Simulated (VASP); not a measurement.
The system is ZrH.

```
CELL_PARAMETERS angstrom
1.73491 1.00165 2.31478
-1.73491 1.00165 2.31478
0.00000 -2.00330 2.31478
ATOMIC_POSITIONS crystal
Zr 0.50000 0.50000 0.50000
H 0.00000 0.00000 0.00000
```

The cell was built by a generator and needn't be a form met in nature.

- Program: VASP 6.6.1
- Task: relaxation of cell and atoms
- Functional: PBE
- Potentials or basis: VASP PAW PBE potentials, release 64 (Zr_sv, H)
- Cutoff: 520 eV
- k mesh: 7 × 7 × 7
- Occupations: gaussian, width 0.15 eV
- Spin: no spin polarisation

At the start: pressure -0.8 GPa; volume 12.07 Å³/atom.

Problem. How do energy, volume and symmetry change on relaxing?

Solution. Over 6 steps the energy falls by 95.7 meV/atom; space group R-3m (No. 166, to 0.05 Å).

The path:
```tsv
step	energy change (eV)	largest force (eV/Å)	pressure (GPa)	volume (Å³)
1	0.0000	0.0000	-0.83	24.14
2	-0.0937	0.0000	1.44	23.89
3	-0.1575	0.0000	8.04	22.83
4	-0.1737	0.0000	5.94	23.15
5	-0.1748	0.0000	-4.40	25.09
6	-0.1914	0.0000	-0.26	24.13
```

Final structure:
```cif
data_structure
_symmetry_space_group_name_H-M 'P 1'
_symmetry_Int_Tables_number 1
_cell_length_a 3.2594
_cell_length_b 3.2594
_cell_length_c 3.2594
_cell_angle_alpha 59.364
_cell_angle_beta 59.364
_cell_angle_gamma 59.364
_cell_volume 24.13
loop_
_atom_site_label
_atom_site_type_symbol
_atom_site_fract_x
_atom_site_fract_y
_atom_site_fract_z
_atom_site_occupancy
Zr1 Zr 0.50000 0.50000 0.50000 1
H1 H 0.00000 0.00000 0.00000 1
```

The PBE cell relaxation behind this (2 atoms in its input) took 35 s (wall time) on one MPI rank of Intel Xeon Platinum 8488C (Sapphire Rapids). Launch command: `mpirun -np 1 vasp_std > vasp.out`. The host was shared with other jobs.
